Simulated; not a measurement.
Level of theory: DFT PBE, scalar-relativistic, plane waves, PAW. Settings: cutoff 420 eV, Γ-centred meshes spaced at most about 0.3 Å⁻¹, and about 0.25 Å⁻¹ or finer for metals (2π included), Gaussian smearing. No spin polarisation.

Each guess is relaxed in cell and atoms at zero pressure, on a coarse mesh first where it starts far from rest and then on a converged one. The steps can't lower the symmetry of the start, but it can rise. Energies are static (0 K, no zero-point motion).

Two unrelaxed guesses for Al3TeO2:

A.

```
Al Te O
1.0
     5.87280    0.00000    0.00000
    -2.93640    5.08599    0.00000
     0.00000    0.00000    3.24154
Al Te O
3 1 2
Direct
  0.50000 0.00000 0.50000
  0.50000 0.50000 0.50000
  0.00000 0.50000 0.50000
  0.00000 0.00000 0.00000
  0.33333 0.66667 0.00000
  0.66667 0.33333 0.00000
```

B.

```
Al Te O
1.0
     3.48751    0.00000    0.00000
     0.00000    3.48751    0.00000
     0.00000    0.00000    8.25784
Al Te O
3 1 2
Direct
  0.00000 0.00000 0.73535
  0.00000 0.00000 0.26465
  0.00000 0.00000 0.50000
  0.50000 0.50000 0.00000
  0.00000 0.00000 0.00000
  0.50000 0.50000 0.50000
```

Question: Which guess leads to the lower structure, and by how much?

Answer: A ends lower, by 0.43 eV/atom. A: P6/mmm at 16.1 Å³/atom → P6/mmm at 14.7 Å³/atom; B: P4/mmm at 16.7 Å³/atom → P4/mmm at 17.5 Å³/atom. Counting O or Te atoms around Al (for each partner element, those within 1.25 times its shortest distance or 1.15 times the sum of covalent radii, where it is the nearest in units of that sum or under 1.3; the shortest distance is added where it is long for a bond; a slash parts the counts of unlike sites), the end of A has Al 8 from 2.3 Å and the end of B has Al 4 from 2.3 Å/5. End of A. Conventional cell: a = 5.725 Å, c = 3.111 Å. Al is surrounded by 4 O at 2.27 Å, 4 Al at 2.86 Å, 2 Al at 3.11 Å and 4 Te at 3.26 Å; Te is surrounded by 2 Te at 3.11 Å, 12 Al at 3.26 Å and 6 O at 3.31 Å; O has 6 Al at 2.27 Å, 2 O at 3.11 Å, 3 O at 3.31 Å and 3 Te at 3.31 Å. End of B. Conventional cell: a = 3.283 Å, c = 9.769 Å. Al on a site of symmetry 4mm is surrounded by 1 O at 2.17 Å, 1 Al at 2.71 Å and 4 Te at 3.18 Å; Te has 4 O at 2.32 Å; O on its first site has 2 Al at 2.17 Å and 4 Te at 2.32 Å; 2 more sites not described.

Ends held by symmetry can be saddle points. Spin–orbit coupling, which can matter for Te, is left out. In P6/mmm, P4/mmm an odd number of electrons in the primitive cell allows no gap without spin; a larger cell or a magnetic state could open one.
